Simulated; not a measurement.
# BaF2: the band gap up the ladder of functionals

The task here is to estimate one member of a computed series from the others.

The runs shown are made with an electronic-structure code. PAW datasets, plane waves. No spin polarisation and no zero-point or thermal motion; the cell was built from a prototype and may be hypothetical.

## The structure to begin with

The cell was relaxed beforehand with r2SCAN.

In-plane lattice: a = 3.943 Å, b = 3.943 Å, γ = 120.0°; thickness between the outer nuclei 2.55 Å. Near Ba stand 6 F at 2.61 Å; near F stand 1 F at 2.55 Å and 3 Ba at 2.61 Å.

Structure file:

```
CELL_PARAMETERS angstrom
3.94295 0.00000 0.00000
-1.97148 3.41470 0.00000
0.00000 0.00000 30.27983
ATOMIC_POSITIONS crystal
Ba 0.33333 0.66667 0.29723
F 0.66667 0.33333 0.33928
F 0.66667 0.33333 0.25518
```
Periodic in the plane only; c spans the vacuum.

Set-up of the first run:

Input file input.yaml:

```yaml
crystal:
  lattice:
    - [3.942954757, 0.0, 0.0]
    - [-1.9714773785, 3.4146989855, 0.0]
    - [0.0, 0.0, 30.2798258392]
  atoms:
    - { symbol: Ba, position: [0.3333333333, 0.6666666667, 0.2972276012] }
    - { symbol: F, position: [0.6666666667, 0.3333333333, 0.3392795052] }
    - { symbol: F, position: [0.6666666667, 0.3333333333, 0.2551756973] }
  periodic: [true, true, false]
kpoints:
  mp_grid: { grid: [12, 12, 1] }
  band_path:
    path:
      - [0, 0, 0]
      - [0.5, 0, 0]
      - [0.3333333333333, 0.3333333333333, 0]
      - [0, 0, 0]
    npoints: 10
hamiltonian:
  xc: pbe
scf:
  occupations: { method: fermi_dirac, width: 0.02 }
  n_extra_bands: 4
output:
  forces: true
  stress: true
  eigenvalues: true
```

Run with:

```
> dft run input.yaml --threads 2 --pin off --max-ram 18432MiB --backend cpu --events-out ev --progress --plain --runs-dir out
```

Steps of the session up to this table: PBE bands along the symmetry lines; r2SCAN at the same geometry; HSE06 at the same geometry; PBE+SOC; PBE0; Single point with LDA; HSE06+SOC at the same geometry; r2SCAN0 at the same geometry; Single point with LC-ωPBE.

One of the session's tables, all rows but one given; the rest of the session is left out.

| level | gap (eV) |
| --- | --- |
| PBE | 5.76 |
| r2SCAN | 6.41 |
| HSE06 | 7.68 |
| PBE+SOC | 5.76 |
| PBE0 | 8.45 |
| LDA | 5.50 |
| HSE06+SOC | 7.68 |
| r2SCAN0 | ? |
| LC-ωPBE | 13.11 |

Q: Estimate the row for r2SCAN0 from the others.

**Answer.** gap (eV): 8.86. In the column «gap (eV)» it lies between PBE0 (8.45) and LC-ωPBE (13.11).

Meshes: PBE 12×12×1, r2SCAN 12×12×1, HSE06 6×6×1, PBE+SOC 12×12×1, PBE0 6×6×1, LDA 12×12×1, HSE06+SOC 6×6×1, r2SCAN0 6×6×1, LC-ωPBE 6×6×1.

LDA gives the least gap, 5.50 eV, and LC-ωPBE the largest, 13.11 eV. PBE reaches 75 % of the HSE06 value, and r2SCAN 84 %. PBE0 lies 0.77 eV above HSE06, which differs from it by screening the long-range exchange.

Limits of these values: Warnings in the runs' records: stress exchange threshold loose, stress scf threshold loose, xc potential rough in thin density.

Run times: 9 timed runs behind this (inputs of 3 atoms) took 6 to 56 s of wall time each (median 24 s), on 2 threads of AMD EPYC 7R13 (Zen 3), plus one NVIDIA H100 GPU for 6 of the runs. Among them: LDA single point, 6 s on 2 threads; PBE band structure, 8.4 s on 2 threads; r2SCAN single point, 15 s on 2 threads; PBE0 single point, 28 s on one NVIDIA H100 GPU, with 2 threads; HSE06 single point, 38 s on one NVIDIA H100 GPU, with 2 threads; r2SCAN0 single point, 39 s on one NVIDIA H100 GPU, with 2 threads. This isn't a like-for-like benchmark. The hosts were shared, and the program was a development build.
